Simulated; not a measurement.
Theory: DFT PBE, scalar-relativistic, plane waves, PAW. Settings: cutoff 420 eV, Γ-centred meshes spaced at most about 0.3 Å⁻¹, and about 0.25 Å⁻¹ or finer for metals (2π included), Gaussian smearing. No spin polarisation.

These are static total energies at zero pressure.

Two forms of BeZn₄O₃ were relaxed alike.

A. Space group R3m (No. 160), trigonal, a = 5.596 Å, c = 13.263 Å. Be is surrounded by 3 O at 1.56 Å; Zn on a site of symmetry m is surrounded by 2 O at 2.10 Å; Zn on a site of symmetry 3m is surrounded by 3 O at 1.96 Å; O has 1 Be at 1.56 Å, 1 Zn at 1.96 Å and 2 Zn at 2.10 Å.

B. Space group P-4m2 (No. 115), tetragonal, a = 2.947 Å, c = 11.225 Å. Be is surrounded by 4 O at 1.71 Å; around Zn on its first site lie 2 O at 2.01 Å; around Zn on its second site lie 2 O at 1.98 Å; O on a site of symmetry 2mm has 2 Be at 1.71 Å and 2 Zn at 2.01 Å; around O on a site of symmetry -4m2 lie 4 Zn at 1.98 Å.

Question: Which would you expect to be lower, and how large is the difference?

Answer: B is lower, by 239 meV/atom. A has space group R3m (No. 160), 15.0 Å³/atom and a gap of 0.23 eV on its mesh; B has space group P-4m2 (No. 115), 12.2 Å³/atom and no gap. Counting O atoms around Be and Zn (those within 1.25 times the shortest such distance or 1.15 times the sum of covalent radii, 1.27 where that leaves under three; a slash parts the counts of unlike sites), A has Be 3, Zn 2/3 and B has Be 4, Zn 2. The denser one is the lower, and pressure would at first widen the difference. Both come from invented guesses. The lowest form computed isn't among them: it has space group P3m1 (No. 156), 11.8 Å³/atom and lies 24 meV/atom below the best shown.

Kohn–Sham gaps at this level usually fall short of measured ones. Cells relaxed within their symmetry can be saddle points. Some candidate types were left out of the draw beforehand, so a known form may be missing.
